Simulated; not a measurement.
Level of theory: DFT PBE, scalar-relativistic, plane waves, PAW. Settings: cutoff 420 eV, Γ-centred meshes spaced at most about 0.3 Å⁻¹, and about 0.25 Å⁻¹ or finer for metals (2π included), Gaussian smearing. No spin polarisation.

Each guess is relaxed in cell and atoms at zero pressure, on a coarse mesh first where it starts far from rest and then on a converged one. The steps can't lower the symmetry of the start, but it can rise. Energies are static (0 K, no zero-point motion).

Two unrelaxed guesses for Si3BTe2:

Guess 1.

```
CELL_PARAMETERS angstrom
6.29208 0.00000 0.00000
-3.14604 5.44910 0.00000
0.00000 0.00000 3.48905
ATOMIC_POSITIONS crystal
Si 0.50000 0.00000 0.50000
Si 0.50000 0.50000 0.50000
Si 0.00000 0.50000 0.50000
B 0.00000 0.00000 0.00000
Te 0.33333 0.66667 0.00000
Te 0.66667 0.33333 0.00000
```

Guess 2.

```
CELL_PARAMETERS angstrom
3.53027 0.00000 0.00000
0.00000 3.53027 0.00000
0.00000 0.00000 10.18947
ATOMIC_POSITIONS crystal
Si 0.00000 0.00000 0.67469
Si 0.00000 0.00000 0.32747
Si 0.50000 0.50000 0.82498
B 0.50000 0.50000 0.17134
Te 0.00000 0.00000 0.99994
Te 0.50000 0.50000 0.50158
```

Task: Which guess leads to the lower structure, and by how much?

Result: Guess 2 ends lower, by 0.67 eV/atom. Guess 1: P6/mmm at 19.9 Å³/atom → P6/mmm at 21.7 Å³/atom; Guess 2: P4mm at 21.2 Å³/atom → P4mm at 20.7 Å³/atom. Counting all near atoms (for each partner element, those within 1.25 times its shortest distance or 1.15 times the sum of covalent radii, where it is the nearest in units of that sum or under 1.3; a plus sign parts groups by distance over the sum of covalent radii; the shortest distance is added where it exceeds 1.18 times the sum of covalent radii; a slash parts the counts of unlike sites), the end of guess 1 has Si 8, B 6 from 3.0 Å, Te 3+6 and the end of guess 2 has Si 4/5, B 1+4, Te 5. The end of guess 1 holds Te–Te nets (shortest 2.96 Å); the end of guess 2 holds Si–Si nets (shortest 2.47 Å). End of guess 1. Conventional cell: a = 5.119 Å, c = 5.728 Å. Si has 4 Si at 2.56 Å and 4 Te at 3.22 Å; B is surrounded by 6 Te at 2.96 Å; around Te lie 3 Te at 2.96 Å, 3 B at 2.96 Å and 6 Si at 3.22 Å. End of guess 2. Conventional cell: a = 3.132 Å, c = 12.668 Å. Around Si on its first site lie 4 Si at 2.47 Å; B is surrounded by 1 Te at 2.25 Å and 4 Si at 2.25 Å; Te on its first site has 1 Si at 2.63 Å and 4 Te at 3.13 Å; 3 more sites not described.

Ends held by symmetry can be saddle points. Neither end is the lowest form computed: that has space group Pmm2 (No. 25) and lies 0.49 eV/atom below the better end. Even the lowest of the cells shown lies +0.54 eV/atom against the elements. Weakly bound directions are ill-defined at this level, which has no dispersion term (P4mm, P6/mmm), and this can change margins and order among such cells. Spin–orbit coupling, which can matter for Te, is left out. In P4mm, P6/mmm an odd number of electrons in the primitive cell allows no gap without spin; a larger cell or a magnetic state could open one. Some types were kept out of the candidates beforehand, so the set may lack a known form.
